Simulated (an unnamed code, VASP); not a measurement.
# GaP (GaP(110)): VASP beside the unnamed code, part 2 of 3

One calculation is typed for both programs; each brings its own data sets and cutoff. How far apart do they land? The structure shown is the end of the VASP relaxation below.

VASP 6.6.1 and the unnamed code.

So far: Set-up; VASP: relaxation, PBE.

## Step 3: unnamed code: single point, PBE

Level of this step: the unnamed code beside VASP: Kohn-Sham DFT, plane waves, PBE (unnamed code).

The unnamed code runs on its default PAW (the set named soft_2) files.

The same cell, functional, mesh and smearing now go to the unnamed code, which takes its cutoff from its data sets.

Contents of input.yaml:

```yaml
crystal:
  lattice:
    - [3.87393285, 0.0, 0.0]
    - [0.0, 5.47856837, 0.0]
    - [0.0, 0.0, 31.74398275]
  atoms:
    - { symbol: Ga, position: [0.0, 0.05782142, 0.26501233] }
    - { symbol: Ga, position: [0.5, 0.48314359, 0.31094943] }
    - { symbol: Ga, position: [0.0, 0.98916038, 0.3766087] }
    - { symbol: Ga, position: [0.5, 0.48845906, 0.43761364] }
    - { symbol: Ga, position: [0.0, 0.9903911, 0.5] }
    - { symbol: Ga, position: [0.5, 0.48845906, 0.56238636] }
    - { symbol: Ga, position: [0.0, 0.98916038, 0.6233913] }
    - { symbol: Ga, position: [0.5, 0.48314359, 0.68905057] }
    - { symbol: Ga, position: [0.0, 0.05782142, 0.73498767] }
    - { symbol: P, position: [0.0, 0.73711687, 0.31443615] }
    - { symbol: P, position: [0.5, 0.26904447, 0.2447218] }
    - { symbol: P, position: [0.0, 0.7406454, 0.43826787] }
    - { symbol: P, position: [0.5, 0.24322324, 0.37508003] }
    - { symbol: P, position: [0.0, 0.7406454, 0.56173213] }
    - { symbol: P, position: [0.5, 0.24238003, 0.5] }
    - { symbol: P, position: [0.0, 0.73711687, 0.68556385] }
    - { symbol: P, position: [0.5, 0.24322324, 0.62491997] }
    - { symbol: P, position: [0.5, 0.26904447, 0.7552782] }
hamiltonian:
  xc: pbe
  pseudopotentials: { kind: paw }
kpoints:
  mp_grid: { grid: [6, 5, 1] }
scf:
  occupations: { method: gaussian, width: 0.03 }
  n_extra_bands: 8
efield:
  axis: 3
  dipole_correction: true
  ramp_width: 0.04
output:
  forces: true
  eigenvalues: true
```

Run with:

```sh
> dft run input.yaml --threads 4 --pin off --max-ram 18432MiB --backend cpu --events-out ev --progress --plain --runs-dir out
```

Numbers of over 12 decimals in the logs are rounded to 6 here.

Output:

```text
scf.n_extra_bands = 8 over 81 filled bands (N_el = 162.0): the run solves 89 bands
Engine: dft, aarch64-unknown-linux-gnu
Pseudopotentials: kind: paw
Pseudopotential: Ga, paw, valence charge 13, recommended cutoff 420 eV (normal), Ga.paw
Pseudopotential: P, paw, valence charge 5, recommended cutoff 420 eV (normal), P.paw
Functional definition: PBE
  parameter kappa = 0.804
  parameter beta = 0.066725
  exchange = pbe_x(kappa = kappa, mu = beta*pi^2/3)
  correlation = pbe_c(beta = beta)
Crystal: 18 atoms, lattice volume = 673.722 Å³
Basis set: ecut = 420 eV, 13249 PW (Γ), exchange–correlation on 54×80×432 points (8 copies of the dense FFT grid, shifted against one another)
Bands: 89, of which v1, the nominal top of the filled ones, is band 81 counted from 1 (80 counted from 0)
Symmetry: 2 space group operations
k-points: 12 of 30 (time reversal used)
Non-local potential: Ga, projectors of the file, l = 0: 2, l = 1: 2, l = 2: 3, l = 3: 1
Non-local potential: P, projectors of the file, l = 0: 2, l = 1: 2, l = 2: 2
PAW form: soft (Blöchl's): semilocal exchange-correlation on the pseudo side does not see the compensation charge
PAW one-centre angular grid: Ga, 590 points (default); XC on 64 Gauss nodes
PAW one-centre angular grid: P, 110 points (default); XC on 64 Gauss nodes
Initial density: superposition of atomic densities (neutral atoms: chi_scale 0, normalization atom), corrected by the library's trained network
Initial wavefunctions: pseudopotential atomic-orbital guess
Functional: x = pbe(κ = 0.804, μ = 0.219515), c = pbe(β = 0.066725)
SCF iter   1: F=—  HF=-40854.006287 eV  |F-HF|=—  |Δ(HF+E_count)|=         —  Δρ=1.64e-3  dr2=8.03e-2  ethr=1.77e-3  p=0.000 e·Å  D=8.13e-14 V/Å  ΔV_dip=-0.00 eV  dr2_dipole=3.17e-8  V_vac-E_F(+/−)=4.63/4.63 eV  ⟨swp⟩=8.9  Hψ=5174  notcnv=0
efield: sawtooth ramp at fractional position 0.9800 (placed from the atoms, in the widest stretch of the axis that holds none; the zero of the levels goes with the place), width 0.0400; the density the first Hamiltonian is built on has a dipole p = 0.000 e·Å; the dipole correction subtracts the counter field D = 8.13e-14 V/Å, which shifts the + side's vacuum level by -0.00 eV against the − side's; the planar-averaged density in the ramp window peaks in size at 1.9e-5 e/Å³
preconditioner: auto → Resta (q_TF=auto, 2.151 Å⁻¹)  ε∞=3.1  [insulator: Δε(μ)=1.027 eV  Ē_g=12.687 eV  σ=0.030 eV  W_gap=1.00  n_scr=124 (ndim 8)  ℏωp=18.2 eV  f_vac=0.419  D(μ)=0.00/eV (n_scr^D=0)  ε∞_Penn≈3.1  vacuum switching on, ρ_ref=1.2e-2 e/Å³]
SCF iter   2: F=—  HF=-40853.988177 eV  |F-HF|=—  |Δ(HF+E_count)|=   1.81e-2  Δρ=1.04e-3  dr2=3.97e-2  ethr=4.96e-5  p=0.000 e·Å  D=2.27e-5 V/Å  ΔV_dip=-0.00 eV  dr2_dipole=1.28e-7  V_vac-E_F(+/−)=4.81/4.81 eV  ⟨swp⟩=3.7  Hψ=2422  notcnv=0  defer=25
SCF iter   3: F=—  HF=-40853.984362 eV  |F-HF|=—  |Δ(HF+E_count)|=   3.81e-3  Δρ=5.97e-4  dr2=2.94e-3  ethr=2.45e-5  p=-0.000 e·Å  D=-4.71e-6 V/Å  ΔV_dip=0.00 eV  dr2_dipole=4.99e-9  V_vac-E_F(+/−)=4.71/4.71 eV  ⟨swp⟩=2.4  Hψ=1309  notcnv=0  defer=25
SCF iter   4: F=—  HF=-40853.985600 eV  |F-HF|=—  |Δ(HF+E_count)|=   1.24e-3  Δρ=2.78e-4  dr2=1.28e-3  ethr=1.81e-6  p=0.000 e·Å  D=1.94e-5 V/Å  ΔV_dip=-0.00 eV  dr2_dipole=8.91e-8  V_vac-E_F(+/−)=4.69/4.69 eV  ⟨swp⟩=2.2  Hψ=2032  notcnv=0  defer=25
SCF iter   5: F=—  HF=-40853.985348 eV  |F-HF|=—  |Δ(HF+E_count)|=   2.52e-4  Δρ=1.02e-4  dr2=1.10e-4  ethr=7.89e-7  p=-0.000 e·Å  D=-8.67e-6 V/Å  ΔV_dip=0.00 eV  dr2_dipole=2.07e-8  V_vac-E_F(+/−)=4.68/4.68 eV  ⟨swp⟩=2.0  Hψ=1919  notcnv=0  defer=25
SCF iter   6: F=—  HF=-40853.985382 eV  |F-HF|=—  |Δ(HF+E_count)|=   3.34e-5  Δρ=2.60e-5  dr2=1.40e-5  ethr=6.80e-8  p=0.000 e·Å  D=2.67e-5 V/Å  ΔV_dip=-0.00 eV  dr2_dipole=1.75e-7  V_vac-E_F(+/−)=4.68/4.69 eV  ⟨swp⟩=2.7  Hψ=2036  notcnv=0  defer=25
SCF iter   7: F=—  HF=-40853.985313 eV  |F-HF|=—  |Δ(HF+E_count)|=   6.90e-5  Δρ=1.86e-5  dr2=3.49e-6  ethr=8.63e-9  p=-0.000 e·Å  D=-5.71e-5 V/Å  ΔV_dip=0.00 eV  dr2_dipole=7.94e-7  V_vac-E_F(+/−)=4.68/4.68 eV  ⟨swp⟩=2.2  Hψ=2044  notcnv=0  defer=25
SCF iter   8: F=—  HF=-40853.985313 eV  |F-HF|=—  |Δ(HF+E_count)|=   1.48e-7  Δρ=5.17e-6  dr2=4.85e-7  ethr=2.15e-9  p=0.000 e·Å  D=3.63e-5 V/Å  ΔV_dip=-0.00 eV  dr2_dipole=3.38e-7  V_vac-E_F(+/−)=4.68/4.68 eV  ⟨swp⟩=2.0  Hψ=2015  notcnv=0  defer=25
SCF iter   9: F=—  HF=-40853.985313 eV  |F-HF|=—  |Δ(HF+E_count)|=   1.92e-7  Δρ=2.82e-6  dr2=1.77e-7  ethr=6.17e-11  p=-0.000 e·Å  D=-2.53e-5 V/Å  ΔV_dip=0.00 eV  dr2_dipole=1.47e-7  V_vac-E_F(+/−)=4.68/4.68 eV  ⟨swp⟩=12.8  Hψ=5573  notcnv=0
SCF iter  10: F=-40853.985313 eV  HF=-40853.985313 eV  |F-HF|=2.43e-8  |Δ(HF+E_count)|=   1.72e-8  Δρ=1.39e-6  dr2=2.99e-8  ethr=6.17e-11  p=-0.000 e·Å  D=-9.36e-6 V/Å  ΔV_dip=0.00 eV  dr2_dipole=2.01e-8  V_vac-E_F(+/−)=4.68/4.68 eV  ⟨swp⟩=4.0  Hψ=3403  notcnv=0
SCF 1 converged in 10 iterations: F = -40853.985313 eV  dr2 = 2.99e-8
  greatest PAW one-centre occupation: 0.995 electrons in one spin orbital (limit 2), on the Ga atom at site 0 (counted from 0), in its partial waves of l = 2
SCF converged after 10 iterations
Free energy (F): -40853.985313 eV
Harris-Foulkes:  -40853.985313 eV  (|F-HF|=2.43e-8)
Internal energy: -40853.985313 eV  (E = F + TS)
E sigma→0 (E₀):  -40853.985313 eV
Fermi energy:    1.985639 eV
Dipole field:    D = 0.000095 V/Å  (p = 0.000352 e·Å, saw-weighted, corrected)
Work function:   Φ+ = 4.6816 eV   Φ− = 4.6846 eV
Levels:          The Fermi level and band energies are counted from a zero that moves with the ramp; work functions are not
--- Per-component energies (eV) ---
  E_band       = -1423.380310
  E_kinetic    = 1661.906843
  E_local      = -140235.412857  (includes V_loc(G=0)·N_el)
  E_nonlocal   = 4127.721815
  E_hartree    = 68926.520461
  E_xc         = -1169.471291
  E_vxc        = -1060.822624  (∫ρ·V_xc dr)
  E_paw        = -23024.310258  (= ΣΔE_a)
  E_vpaw       = -3769.814865  (= ΣTr[D̂ρ^β])
  E_aug_tail   = -0.000927  (compensation charges beyond the density's cutoff)
  E_efield     = 0.000000  (sawtooth field / dipole correction)
  E_vefield    = 0.000000  (∫n·V_field dr)
  E_ewald      = 48859.060901
  E_smearing   = -0.000000  (= −TS)
  E_closure    = -0.000000  (closes the sum)
  Σ components = -40853.985313   (vs F -40853.985313, Δ=0.00e0)
--- Forces (eV/Å), atoms counted from 1 ---
  atom   1  Ga     0.00000000     0.02251195     0.01359583
  atom   2  Ga    -0.00000000     0.05761808     0.02715427
  atom   3  Ga    -0.00000000    -0.00111265     0.01157725
  atom   4  Ga    -0.00000000    -0.00063064    -0.01641287
  atom   5  Ga    -0.00000000    -0.01394941     0.00004021
  atom   6  Ga     0.00000000    -0.00062811     0.01649175
  atom   7  Ga    -0.00000000    -0.00110609    -0.01150828
  atom   8  Ga    -0.00000000     0.05763203    -0.02710007
  atom   9  Ga    -0.00000000     0.02254464    -0.01358330
  atom  10  P     -0.00000000     0.01760427     0.00259512
  atom  11  P      0.00000000    -0.06981731     0.13332820
  atom  12  P      0.00000000     0.00827724    -0.00723366
  atom  13  P     -0.00000000    -0.01616647     0.01446923
  atom  14  P      0.00000000     0.00827678     0.00713696
  atom  15  P      0.00000000    -0.02265268    -0.00005110
  atom  16  P     -0.00000000     0.01759252    -0.00267150
  atom  17  P     -0.00000000    -0.01616926    -0.01456721
  atom  18  P     -0.00000000    -0.06980663    -0.13335342
  max |Σ_I F_I| component: 9.26e-5 eV/Å
--- Band table (eV; the first three rows and the last of 12) ---
  k-point 0: bands = [... 77 lower, 1.1242, 1.2387, 1.3461, 1.4444, 3.0233, 3.2371, 3.3667, 3.4153, ... 4 higher]
  k-point 1: bands = [... 77 lower, 0.9967, 1.0435, 1.0619, 1.0856, 3.1085, 3.3558, 3.5896, 3.6149, ... 4 higher]
  k-point 2: bands = [... 77 lower, 0.5103, 0.5314, 0.6758, 0.7331, 2.9953, 3.1350, 3.3791, 3.5029, ... 4 higher]
  k-point 11: bands = [... 77 lower, 0.0465, 0.2019, 0.5810, 0.6673, 2.8525, 3.1706, 3.5173, 4.1313, ... 4 higher]
```

The job ended after 38 s (4 threads of Arm Neoverse V1, shared host; peak memory 1.7 GiB; 2.4 min of CPU time).

## Step 4: Comparison

Known differences besides the potentials themselves: the data sets hold 162 valence electrons in the unnamed code (default PAW (the set named soft_2) files) and 72 in VASP; the cutoff is 420 eV in the unnamed code and 320 eV in VASP (PREC = Normal, projectors in real space); VASP leaves aspherical gradient terms in its spheres out (LASPH is not set), the unnamed code keeps them. Total energies have different zeros and are not compared.

The two programs side by side:

| quantity | unnamed code | VASP | difference |
| --- | --- | --- | --- |
| gap on the k mesh (eV) | 1.083 | 1.097 | -0.015 |

At this near-relaxed geometry the largest component of a force difference is 111 meV/Å. A gap on the mesh is an upper bound, since the band edges may lie between its points. VASP's last cycles still show a density residual of 3e-03, so its state may not be settled.

## Step 5: Further runs

Further runs change the set-up of one program: the unnamed code's method, potentials or start, or VASP's data sets, cutoff or form of LDA. The table gives the unnamed code less VASP for each quantity, since a change that brings one quantity closer may part another.

| run | r.m.s. force difference (meV/Å) | gap on the k mesh (eV) |
| --- | --- | --- |
| as above | 27 | -0.015 |
| norm-conserving potentials (cutoff 1088 eV) | 25 | -0.012 |

The further unnamed-code run took 2.6 min on 4 threads of Arm Neoverse V1, shared host.

## Step 6: unnamed code: band structure, PBE

Levels along a path test the potential and the projectors away from the mesh points.

Contents of input.yaml:

```yaml
crystal:
  lattice:
    - [3.8739328474, 0.0, 0.0]
    - [0.0, 5.4785683725, 0.0]
    - [0.0, 0.0, 31.7439827532]
  atoms:
    - { symbol: Ga, position: [0.0, 0.0578214217, 0.2650123308] }
    - { symbol: Ga, position: [0.5, 0.4831435861, 0.3109494348] }
    - { symbol: Ga, position: [0.0, 0.9891603784, 0.376608705] }
    - { symbol: Ga, position: [0.5, 0.4884590626, 0.4376136399] }
    - { symbol: Ga, position: [0.0, 0.9903910971, 0.5] }
    - { symbol: Ga, position: [0.5, 0.4884590626, 0.5623863601] }
    - { symbol: Ga, position: [0.0, 0.9891603784, 0.623391295] }
    - { symbol: Ga, position: [0.5, 0.4831435861, 0.6890505652] }
    - { symbol: Ga, position: [0.0, 0.0578214217, 0.7349876692] }
    - { symbol: P, position: [0.0, 0.7371168692, 0.3144361504] }
    - { symbol: P, position: [0.5, 0.2690444722, 0.2447217998] }
    - { symbol: P, position: [0.0, 0.7406454045, 0.438267865] }
    - { symbol: P, position: [0.5, 0.2432232402, 0.3750800349] }
    - { symbol: P, position: [0.0, 0.7406454045, 0.561732135] }
    - { symbol: P, position: [0.5, 0.2423800333, 0.5] }
    - { symbol: P, position: [0.0, 0.7371168692, 0.6855638496] }
    - { symbol: P, position: [0.5, 0.2432232402, 0.6249199651] }
    - { symbol: P, position: [0.5, 0.2690444722, 0.7552782002] }
hamiltonian:
  xc: pbe
  pseudopotentials: { kind: paw }
kpoints:
  mp_grid: { grid: [6, 5, 1] }
  band_path:
    path:
      - [0.0, 0.0, 0.0]
      - [0.07692, 0.0, 0.0]
      - [0.15385, 0.0, 0.0]
      - [0.26923, 0.0, 0.0]
      - [0.34615, 0.0, 0.0]
      - [0.42308, 0.0, 0.0]
      - [0.5, 0.0, 0.0]
      - [0.5, 0.07692, 0.0]
      - [0.5, 0.19231, 0.0]
      - [0.5, 0.26923, 0.0]
      - [0.5, 0.34615, 0.0]
      - [0.5, 0.46154, 0.0]
      - [0.5, 0.5, 0.0]
      - [0.42308, 0.5, 0.0]
      - [0.30769, 0.5, 0.0]
      - [0.23077, 0.5, 0.0]
      - [0.11538, 0.5, 0.0]
      - [0.03846, 0.5, 0.0]
      - [0.0, 0.5, 0.0]
      - [0.0, 0.38462, 0.0]
      - [0.0, 0.30769, 0.0]
      - [0.0, 0.23077, 0.0]
      - [0.0, 0.11538, 0.0]
      - [0.0, 0.03846, 0.0]
      - [0.03846, 0.03846, 0.0]
      - [0.11538, 0.11538, 0.0]
      - [0.19231, 0.19231, 0.0]
      - [0.30769, 0.30769, 0.0]
      - [0.38462, 0.38462, 0.0]
      - [0.5, 0.5, 0.0]
    npoints: 1
scf:
  occupations: { method: gaussian, width: 0.03 }
  n_extra_bands: 15
efield:
  axis: 3
  dipole_correction: true
  ramp_width: 0.04
output:
  forces: true
  eigenvalues: true
```

Output:

```text
[...]
Crystal: 18 atoms, lattice volume = 673.722 Å³
Basis set: ecut = 420 eV, 13249 PW (Γ), exchange–correlation on 54×80×432 points (8 copies of the dense FFT grid, shifted against one another)
Bands: 96, of which v1, the nominal top of the filled ones, is band 81 counted from 1 (80 counted from 0)
Symmetry: 2 space group operations
[...]
k-point 0: bands = [... 77 lower, 1.1242, 1.2387, 1.3461, 1.4444, 3.0233, 3.2371, 3.3667, 3.4153, ... 11 higher]
  k-point 1: bands = [... 77 lower, 0.9967, 1.0435, 1.0619, 1.0856, 3.1085, 3.3558, 3.5896, 3.6149, ... 11 higher]
  k-point 2: bands = [... 77 lower, 0.5103, 0.5314, 0.6758, 0.7331, 2.9952, 3.1350, 3.3791, 3.5029, ... 11 higher]
  k-point 11: bands = [... 77 lower, 0.0465, 0.2019, 0.5810, 0.6673, 2.8525, 3.1706, 3.5173, 4.1313, ... 11 higher]
[key lines of the parts left out:]
SCF converged after 10 iterations
Free energy (F): -40853.985313 eV
Fermi energy:    1.985638 eV
Dipole field:    D = -0.000013 V/Å  (p = -0.000048 e·Å, saw-weighted, corrected)
Work function:   Φ+ = 4.6833 eV   Φ− = 4.6829 eV
```

Run time: 79 s. Hardware: 4 threads; peak memory 2.3 GiB; 5.2 min of CPU time.

(Part 2 of 3 ends here.)

[Lines on the potential files, build, host, timing and source positions are cut from VASP's logs without a mark.]

[Logs are printed without paths, hosts, clocks, repeated set-up lines and the standing remarks that a program may print on its own settings, such as how far it seeks lower states.]

[Hosts, paths, dates, database ids (printed as entryN), source tags and the programs' standing remarks are cut or masked in the printed files.]
